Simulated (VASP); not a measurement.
# SiC (Moissanite) with LDA: from relaxation to properties, part 2 of 4

Wanted: the relaxed cell of SiC (Moissanite) and its properties. The start is a cell from a database of measured crystal structures.

VASP 6.6.1; LDA; plane waves and PAW (Si, C).

So far, gap on the k-mesh (eV): step 2 (full relaxation (LDA)) 2.28. The relaxed cell has a = 3.058, c = 5.019 Å (conventional setting).

## Step 4: Density, ELF and potential (LDA)

A single point on the relaxed cell gives a clean self-consistent state, with density, ELF and potential written out.

INCAR

```
SYSTEM = SiC
PREC = Accurate
ENCUT = 520
EDIFF = 1E-06
NELM = 100
ISMEAR = 0
SIGMA = 0.05
LREAL = .FALSE.
ALGO = Normal
GGA = CA
NBANDS = 14
LORBIT = 11
LWAVE = .FALSE.
LCHARG = .TRUE.
ISIF = 2
LELF = .TRUE.
LVHAR = .TRUE.
```

POSCAR

```
SiC
1.0
    3.0581022093      0.0000000000      0.0000000000
   -1.5290511047      2.6483942006      0.0000000000
    0.0000000000      0.0000000000      5.0190891393
Si C
2 2
Direct
    0.3333333333      0.6666666667      0.0045990563
    0.6666666667      0.3333333333      0.5045990563
    0.3333333333      0.6666666667      0.3804009437
    0.6666666667      0.3333333333      0.8804009437
```

KPOINTS

```
Automatic mesh
0
Gamma
10 10 6
0 0 0
```

The projector-augmented-wave data sets are Si and C (LDA family, release 64).

Started as:

```console
> mpirun -np 4 vasp_std
```

Log:

```text
[banner, memory and clock lines left out]
running    4 mpi-ranks, on    1 nodes
 distrk:  each k-point on    4 cores,    1 groups
 distr:  one band on    1 cores,    4 groups

 POSCAR found type information on POSCAR SiC
 POSCAR found :  2 types and       4 ions
 LDA part: xc-table for (Slater(with rela. corr.)+CA(PZ))
 , standard interpolation
|                                                                             |
|           W    W    AA    RRRRR   N    N  II  N    N   GGGG   !!!           |
|           W    W   A  A   R    R  NN   N  II  NN   N  G    G  !!!           |
|           W    W  A    A  R    R  N N  N  II  N N  N  G       !!!           |
|           W WW W  AAAAAA  RRRRR   N  N N  II  N  N N  G  GGG   !            |
|           WW  WW  A    A  R   R   N   NN  II  N   NN  G    G                |
|           W    W  A    A  R    R  N    N  II  N    N   GGGG   !!!           |
|                                                                             |
|     The number of bands has been changed from the values supplied in        |
|     The orbitals not found in the WAVECAR file will be initialized with     |
|     random numbers, which is usually adequate. For correlated               |
|     calculations, however, you should redo the groundstate calculation.     |
|     I found NBANDS = 14. Now, NBANDS = 16.                                  |
|                                                                             |

 POSCAR, INCAR and KPOINTS ok, starting setup
 FFT: planning ... GRIDC
 FFT: planning ... GRID_SOFT
 FFT: planning ... GRID
 WAVECAR not read
 entering main loop
       N       E                     dE             d eps       ncg     rms          rms(c)
DAV:   1     0.221293570553E+02    0.22129E+02   -0.71553E+03  1792   0.894E+02
DAV:   2    -0.349741011130E+02   -0.57103E+02   -0.51695E+02  2608   0.159E+02
DAV:   3    -0.374520034235E+02   -0.24779E+01   -0.24678E+01  2416   0.304E+01
DAV:   4    -0.374713385299E+02   -0.19335E-01   -0.19332E-01  2112   0.335E+00
DAV:   5    -0.374715376404E+02   -0.19911E-03   -0.19911E-03  2424   0.317E-01    0.131E+01
DAV:   6    -0.334325230474E+02    0.40390E+01   -0.71866E+00  2256   0.165E+01    0.605E+00
DAV:   7    -0.333217843571E+02    0.11074E+00   -0.12204E+00  2544   0.645E+00    0.249E+00
DAV:   8    -0.332816554631E+02    0.40129E-01   -0.64009E-02  2088   0.152E+00    0.715E-01
DAV:   9    -0.332758456103E+02    0.58099E-02   -0.81739E-03  2280   0.620E-01    0.111E-01
DAV:  10    -0.332759108952E+02   -0.65285E-04   -0.59444E-04  2048   0.150E-01    0.615E-02
DAV:  11    -0.332759164375E+02   -0.55423E-05   -0.19478E-05  2416   0.324E-02    0.171E-02
DAV:  12    -0.332759157074E+02    0.73010E-06   -0.54617E-06  2232   0.143E-02
   1 F= -.33275916E+02 E0= -.33275916E+02  d E =-.277884E-17
```

Run time: 4.4 s. Hardware: 4 MPI ranks of Intel Xeon 6975P-C (Granite Rapids), shared host; peak memory 0.46 GiB; 14 s of CPU time.

From OUTCAR (step 4):

```text
 Found     56 irreducible k-points:

   k-points           NKPTS =     56   k-points in BZ     NKDIM =     56   number of bands    NBANDS=     16

   NELECT =      16.0000    total number of electrons

 E-fermi :   8.6938

 k-point     1 :       0.0000    0.0000    0.0000
  band No.  band energies     occupation
    ...
      4       7.0905      2.00000
      5       7.0905      2.00000
      6       8.2994      2.00000
      7       8.4147      2.00000
      8       8.4147      2.00000
      9      13.3247      0.00000
     10      14.8172      0.00000
     11      15.0707      0.00000
     12      15.0707      0.00000
     13      16.2159      0.00000
    ...

 k-point     2 :       0.1000   -0.0000    0.0000
  band No.  band energies     occupation
    ...
      4       6.1411      2.00000
      5       6.7903      2.00000
      6       7.7829      2.00000
      7       8.1822      2.00000
      8       8.3179      2.00000
      9      13.7430      0.00000
     10      14.6959      0.00000
     11      15.2735      0.00000
     12      15.4259      0.00000
     13      16.3669      0.00000
    ...

  Total       -0.0024209     -0.0024209     -0.0026208      0.0000000      0.0000000      0.0000000
  in kB       -0.0954183     -0.0954183     -0.1032950      0.0000000      0.0000000      0.0000000
  external PRESSURE =      -0.0980439 kB  Pullay stress =       0.0000000 kB

 POSITION                                       TOTAL-FORCE (eV/Angst)
 -----------------------------------------------------------------------------------
     -0.00000      1.76560      0.02308         0.000000     -0.000000      0.000054
      1.52905      0.88280      2.53263        -0.000000      0.000000      0.000054
     -0.00000      1.76560      1.90927         0.000000     -0.000000     -0.000054
      1.52905      0.88280      4.41881        -0.000000      0.000000     -0.000054
 -----------------------------------------------------------------------------------
    total drift:                               -0.000000      0.000000     -0.000099

  FREE ENERGIE OF THE ION-ELECTRON SYSTEM (eV)
  ---------------------------------------------------
  free  energy   TOTEN  =       -33.2759157074 eV

  energy  without entropy=      -33.2759157074  energy(sigma->0) =      -33.27591571

 total charge
# of ion       s       p       d       tot
------------------------------------------
    1        0.716   0.991   0.000   1.707
    2        0.716   0.991   0.000   1.707
    3        0.830   1.729   0.000   2.559
    4        0.830   1.729   0.000   2.559
--------------------------------------------------
tot          3.092   5.440   0.000   8.533

[... 8 parts as in an earlier step ...]

[... 5 further parts left out ...]
```

Numbers from this step:

```yaml
scf_cycles: 12
bands: 16
fermi_energy: 8.694 eV
pressure: -0.009804 GPa
gap_on_the_k_mesh: 2.278 eV
least_direct_gap_on_the_k_mesh: 3.907 eV
```

Valence electrons inside each PAW sphere by angular momentum. Sphere charges, by row:

```csv
atom,s (e),p (e),d (e),tot (e)
Si1,0.716,0.991,0,1.707
Si2,0.716,0.991,0,1.707
C3,0.83,1.729,0,2.559
C4,0.83,1.729,0,2.559
```

Electrostatic potential energy in the ac plane at fractional y = 0.333, with atoms of Si and C within 0.2 Å of it. With pseudopotentials it is smooth inside the atoms' cores, unlike the true potential.

Ten even steps from '0' (-85 eV) to '9' (2 eV):
```
9888899985445799
9998999864554589
9999999854785479
9999999864564589
9999999975444699
9999999997667899
9999999999889999
9999999999888999
9999999987777899
9999999874334689
9999998741001368
9999998620000158
9999998620000148
9999998630000258
9999999752001478
9999999875445689
9999999988778899
9999999999999999
9999999999999999
9999999999999999
9999999999999999
9999999999999999
9999999999999999
9988899999999999
9888899999999999
9888889998778999
```
Columns run along a (3.1 Å; values clipped at the 3rd and 97th percentile), rows up along c (5.0 Å). Atoms in or near the plane, at fractional coordinates: Si at (0.67, 0.50), C at (0.67, 0.88).

Valence density in the ac plane at fractional y = 0.333, with atoms of Si and C within 0.2 Å of it. It is the smooth field of the valence electrons, not physical close to the nuclei.

Values in e/Å³, 22 rows by 16 columns, each cell a mean:
```
 0.5  0.4  0.3  0.3  0.4  0.5  0.6  0.9  1.2  1.5  1.6  1.6  1.5  1.3  1.0  0.7
 0.5  0.4  0.3  0.3  0.4  0.5  0.7  1.0  1.4  1.7  1.7  1.6  1.8  1.6  1.1  0.8
 0.5  0.3  0.3  0.3  0.3  0.4  0.6  1.0  1.4  1.7  1.6  1.6  1.7  1.5  1.1  0.7
 0.4  0.3  0.2  0.2  0.2  0.3  0.5  0.8  1.2  1.6  1.7  1.7  1.6  1.3  0.9  0.6
 0.3  0.2  0.1  0.1  0.2  0.2  0.4  0.6  0.9  1.2  1.5  1.5  1.3  1.0  0.7  0.4
 0.2  0.1  0.1  0.1  0.1  0.2  0.3  0.4  0.6  0.9  1.1  1.1  1.0  0.7  0.5  0.3
 0.2  0.1  0.1  0.1  0.1  0.2  0.2  0.4  0.5  0.7  0.8  0.8  0.7  0.6  0.4  0.3
 0.2  0.1  0.1  0.1  0.1  0.2  0.2  0.3  0.4  0.5  0.6  0.6  0.6  0.5  0.4  0.3
 0.2  0.2  0.2  0.2  0.2  0.2  0.3  0.3  0.4  0.4  0.3  0.3  0.3  0.4  0.3  0.3
 0.3  0.3  0.3  0.3  0.3  0.3  0.4  0.4  0.3  0.2  0.0  0.0  0.1  0.3  0.4  0.4
 0.4  0.4  0.4  0.4  0.4  0.4  0.5  0.4  0.3  0.1 -0.1 -0.1  0.0  0.3  0.4  0.5
 0.5  0.5  0.5  0.5  0.5  0.5  0.5  0.5  0.4  0.2  0.0  0.0  0.1  0.4  0.5  0.5
 0.5  0.5  0.5  0.5  0.5  0.5  0.5  0.5  0.5  0.3  0.2  0.2  0.3  0.4  0.5  0.5
 0.5  0.5  0.5  0.5  0.5  0.5  0.5  0.4  0.4  0.3  0.3  0.3  0.3  0.4  0.4  0.4
 0.4  0.4  0.4  0.4  0.4  0.4  0.4  0.3  0.3  0.3  0.2  0.2  0.3  0.3  0.3  0.3
 0.3  0.3  0.3  0.3  0.3  0.3  0.3  0.2  0.2  0.2  0.2  0.2  0.2  0.2  0.2  0.2
 0.2  0.2  0.3  0.3  0.2  0.2  0.2  0.2  0.1  0.1  0.1  0.1  0.1  0.1  0.2  0.2
 0.2  0.2  0.2  0.2  0.2  0.2  0.2  0.1  0.1  0.1  0.1  0.1  0.1  0.1  0.1  0.2
 0.2  0.2  0.2  0.2  0.2  0.2  0.2  0.2  0.2  0.2  0.2  0.2  0.2  0.2  0.2  0.2
 0.2  0.2  0.2  0.2  0.2  0.2  0.2  0.3  0.3  0.3  0.3  0.3  0.3  0.3  0.3  0.2
 0.3  0.3  0.3  0.2  0.3  0.3  0.4  0.4  0.5  0.5  0.5  0.5  0.5  0.5  0.4  0.4
 0.4  0.4  0.3  0.3  0.3  0.4  0.5  0.6  0.8  0.9  1.0  1.0  0.9  0.8  0.7  0.5
```
Columns run along a (3.1 Å), rows up along c (5.0 Å). Atoms in or near the plane, at fractional coordinates: Si at (0.67, 0.50), C at (0.67, 0.88).

ELF in the ac plane at fractional y = 0.333, with atoms of Si and C within 0.2 Å of it. It is the smooth field of the valence electrons, not physical close to the nuclei.

Ten even steps from '0' (0.01) to '9' (0.93):
```
8644589987546899
8644689985113789
8643578873001688
7532467874102688
6322357776556777
4211246788888876
3100125789999875
2100024689999875
2100123579999864
2211223456887543
4433344332332234
6655666421000246
8776777641000367
8877788752001478
8877788863112578
8777778764213578
7666677654223567
6666665543222345
4555544321111223
3455442110000112
2344432100000011
2333322111001111
2233322222222222
4322344555555555
6432467777767777
8643578887777888
```
Columns run along a (3.1 Å), rows up along c (5.0 Å). Atoms in or near the plane, at fractional coordinates: Si at (0.67, 0.50), C at (0.67, 0.88).

In this run the pressure is -0.01 GPa, small enough to go on.

## Step 5: Band structure (LDA)

The mesh alone shows little of the dispersion and can miss band extrema, so KPOINTS_OPT adds a path through the symmetry points after the self-consistent cycle.

INCAR

```
SYSTEM = SiC
PREC = Accurate
ENCUT = 520
EDIFF = 1E-06
NELM = 100
ISMEAR = 0
SIGMA = 0.05
LREAL = .FALSE.
ALGO = Normal
GGA = CA
NBANDS = 22
LORBIT = 11
LWAVE = .FALSE.
LCHARG = .FALSE.
KPAR = 4
```

POSCAR is that of step 4.

KPOINTS is that of step 4.

KPOINTS_OPT

```
Line mode
16
Line-mode
Reciprocal
  0.00000000   0.00000000   0.00000000 GAMMA
  0.50000000   0.00000000   0.00000000 M

  0.50000000   0.00000000   0.00000000 M
  0.33333333   0.33333333   0.00000000 K

  0.33333333   0.33333333   0.00000000 K
  0.00000000   0.00000000   0.00000000 GAMMA

  0.00000000   0.00000000   0.00000000 GAMMA
  0.00000000   0.00000000   0.50000000 A

  0.00000000   0.00000000   0.50000000 A
  0.50000000   0.00000000   0.50000000 L

  0.50000000   0.00000000   0.50000000 L
  0.33333333   0.33333333   0.50000000 H

  0.33333333   0.33333333   0.50000000 H
  0.00000000   0.00000000   0.50000000 A

  0.50000000   0.00000000   0.50000000 L
  0.50000000   0.00000000   0.00000000 M

  0.33333333   0.33333333   0.00000000 K
  0.33333333   0.33333333   0.50000000 H
```

Started as:

```console
> mpirun -np 4 vasp_std
```

Log:

```text
[... set-up lines as in an earlier step ...]
 entering main loop
       N       E                     dE             d eps       ncg     rms          rms(c)
DAV:   1     0.165164652125E+02    0.16516E+02   -0.67539E+03  2464   0.653E+02
DAV:   2    -0.354845470556E+02   -0.52001E+02   -0.48669E+02  3136   0.135E+02
DAV:   3    -0.374605948233E+02   -0.19760E+01   -0.19598E+01  3116   0.214E+01
DAV:   4    -0.374714691801E+02   -0.10874E-01   -0.10873E-01  2898   0.198E+00
DAV:   5    -0.374715397942E+02   -0.70614E-04   -0.70614E-04  3120   0.151E-01    0.131E+01
DAV:   6    -0.334390014506E+02    0.40325E+01   -0.42687E+00  2856   0.120E+01    0.584E+00
DAV:   7    -0.333214002417E+02    0.11760E+00   -0.95998E-01  3118   0.480E+00    0.253E+00
DAV:   8    -0.332802333233E+02    0.41167E-01   -0.41052E-02  2866   0.103E+00    0.626E-01
DAV:   9    -0.332758568647E+02    0.43765E-02   -0.39804E-03  3132   0.388E-01    0.101E-01
DAV:  10    -0.332759099631E+02   -0.53098E-04   -0.52824E-04  2790   0.106E-01    0.641E-02
DAV:  11    -0.332759160634E+02   -0.61002E-05   -0.16334E-05  3048   0.217E-02    0.187E-02
DAV:  12    -0.332759155122E+02    0.55118E-06   -0.29522E-06  2984   0.932E-03
   1 F= -.33275916E+02 E0= -.33275916E+02  d E =-.192619E-17
 Start KPOINTS_OPT (optional k-point list driver)
k-point batch [1-56\144]
       N       E                     dE             ncg
DAV:   1     0.520370412502E+04   -0.17049E+05     2464
DAV:   2     0.240321584735E+04   -0.28005E+04     3204
DAV:   3     0.229020234825E+04   -0.11301E+03     3054
DAV:   4     0.228960858197E+04   -0.59377E+00     2792
DAV:   5     0.228960476753E+04   -0.38144E-02     3128
DAV:   6     0.228960473094E+04   -0.36590E-04     2882
DAV:   7     0.228960473058E+04   -0.35839E-06     2654
[...]
k-point batch [113-144\144]
       N       E                     dE             ncg
DAV:   1     0.161033014309E+05   -0.19165E+05     1408
DAV:   2     0.146057468394E+05   -0.14976E+04     1862
DAV:   3     0.145558668446E+05   -0.49880E+02     1784
DAV:   4     0.145556263586E+05   -0.24049E+00     1696
DAV:   5     0.145556249311E+05   -0.14275E-02     1794
DAV:   6     0.145556249190E+05   -0.12082E-04     1740
DAV:   7     0.145556249189E+05   -0.10279E-06     1526
```

Run time: 10 s. Hardware: 4 MPI ranks; peak memory 0.73 GiB; 37 s of CPU time.

From OUTCAR (step 5):

```text
   k-points           NKPTS =     56   k-points in BZ     NKDIM =     56   number of bands    NBANDS=     22

   NELECT =      16.0000    total number of electrons

 E-fermi :   8.6953

 k-point     1 :       0.0000    0.0000    0.0000
  band No.  band energies     occupation
    ...
      4       7.0904      2.00000
      5       7.0904      2.00000
      6       8.2993      2.00000
      7       8.4146      2.00000
      8       8.4146      2.00000
      9      13.3247      0.00000
     10      14.8171      0.00000
     11      15.0707      0.00000
     12      15.0707      0.00000
     13      16.2159      0.00000
    ...

  Total       -0.0019440     -0.0019440     -0.0020242      0.0000000      0.0000000      0.0000000
  in kB       -0.0766197     -0.0766197     -0.0797801      0.0000000      0.0000000      0.0000000
  external PRESSURE =      -0.0776732 kB  Pullay stress =       0.0000000 kB

 POSITION                                       TOTAL-FORCE (eV/Angst)
 -----------------------------------------------------------------------------------
     -0.00000      1.76560      0.02308         0.000000     -0.000000     -0.000013
      1.52905      0.88280      2.53263        -0.000000      0.000000     -0.000013
     -0.00000      1.76560      1.90927         0.000000     -0.000000      0.000013
      1.52905      0.88280      4.41881        -0.000000      0.000000      0.000013
 -----------------------------------------------------------------------------------
    total drift:                               -0.000000      0.000000      0.000122

  FREE ENERGIE OF THE ION-ELECTRON SYSTEM (eV)
  ---------------------------------------------------
  free  energy   TOTEN  =       -33.2759155122 eV

  energy  without entropy=      -33.2759155122  energy(sigma->0) =      -33.27591551

[... 9 parts as in an earlier step ...]

[... 7 further parts left out ...]
```

This step gave:

```yaml
bands: 22
fermi_energy: 8.695 eV
pressure: -0.007767 GPa
least_gap_on_mesh_and_path: 2.118 eV
least_direct_gap_on_mesh_and_path: 3.907 eV
conduction_bottom_at_k: 0.3333, 0.3333, 0
```

The electronic bands at the labelled points (eV, zero at the valence-band top; v1 is the highest filled band, c1 the lowest empty one):

```csv
point,v4,v3,v2,v1,c1,c2,c3,c4
Γ,-1.32,-0.12,0.00,0.00,4.91,6.40,6.66,6.66
0.53 of the way,-3.22,-2.65,-1.18,-0.67,3.85,5.56,7.42,7.62
M,-5.51,-3.37,-3.36,-1.20,2.71,4.16,6.94,7.10
0.47 of the way,-5.41,-4.67,-3.42,-2.43,3.18,4.86,7.57,8.45
K,-6.24,-4.11,-4.11,-3.90,2.12,8.10,8.83,8.83
0.47 of the way,-4.47,-3.05,-1.66,-1.44,4.72,5.83,7.10,7.22
Γ,-1.32,-0.12,0.00,0.00,4.91,6.40,6.66,6.66
0.47 of the way,-1.18,-1.18,-0.20,-0.20,5.15,6.76,6.76,7.15
A,-0.72,-0.72,-0.72,-0.72,5.98,5.98,7.34,7.34
0.53 of the way,-3.00,-3.00,-1.82,-1.82,4.30,4.30,7.19,7.19
L,-2.47,-2.47,-2.35,-2.35,3.25,3.25,5.23,5.23
0.47 of the way,-4.16,-4.16,-1.95,-1.95,4.18,4.18,6.22,6.22
H,-5.76,-5.76,-1.75,-1.75,5.10,5.10,5.93,5.93
0.47 of the way,-3.22,-3.22,-2.55,-2.55,5.07,5.07,7.51,7.51
A,-0.72,-0.72,-0.72,-0.72,5.98,5.98,7.34,7.34
jump to L,-2.47,-2.47,-2.35,-2.35,3.25,3.25,5.23,5.23
0.53 of the way,-4.31,-3.16,-2.46,-1.59,3.00,3.30,6.72,7.24
M,-5.51,-3.37,-3.36,-1.20,2.71,4.16,6.94,7.10
jump to K,-6.24,-4.11,-4.11,-3.90,2.12,8.10,8.83,8.83
0.47 of the way,-6.63,-4.53,-2.96,-2.96,3.23,6.77,6.77,7.82
H,-5.76,-5.76,-1.75,-1.75,5.10,5.10,5.93,5.93
```

Of the projections kept (Si, C), the largest for each band there; the rest of the weight can lie on other orbitals:

```csv
point,v4,v3,v2,v1,c1,c2,c3,c4
Γ,C 0.71,C 0.88,C 0.91,C 0.91,Si 0.59,C 0.64,Si 1.00,Si 1.00
M,Si 0.52,C 0.58,C 0.58,C 0.72,Si 0.81,C 0.82,Si 0.51,Si 0.91
K,Si 0.56,C 0.56,C 0.56,C 0.61,Si 0.77,C 0.99,C 0.80,C 0.80
Γ,C 0.71,C 0.88,C 0.91,C 0.91,Si 0.59,C 0.64,Si 1.00,Si 1.00
A,C 0.79,C 0.79,C 0.79,C 0.79,Si 0.66,Si 0.66,Si 0.93,Si 0.93
L,C 0.63,C 0.63,C 0.67,C 0.67,Si 0.59,Si 0.59,Si 0.84,Si 0.84
```

The path lowers the gap by 0.16 eV against the mesh alone, so a band edge lies off the mesh.

On this path the gap is indirect, 2.12 eV, with the valence top at Γ and the conduction bottom at K. The least direct gap is 3.91 eV.

(Part 2 of 4 ends here.)

[Lines on the potential files, build, host, timing and source positions are cut from VASP's logs without a mark.]

[Logs are printed without paths, hosts, clocks, repeated set-up lines and the standing remarks that a program may print on its own settings, such as how far it seeks lower states.]

[Hosts, paths, dates, database ids (printed as entryN), source tags and the programs' standing remarks are cut or masked in the printed files.]

[A measured line is paired with the nearest computed mode of its activity, which favours agreement.]

[In band tables of VASP the shares of atoms and orbitals are scaled to a sum of 1 inside the atoms' spheres.]
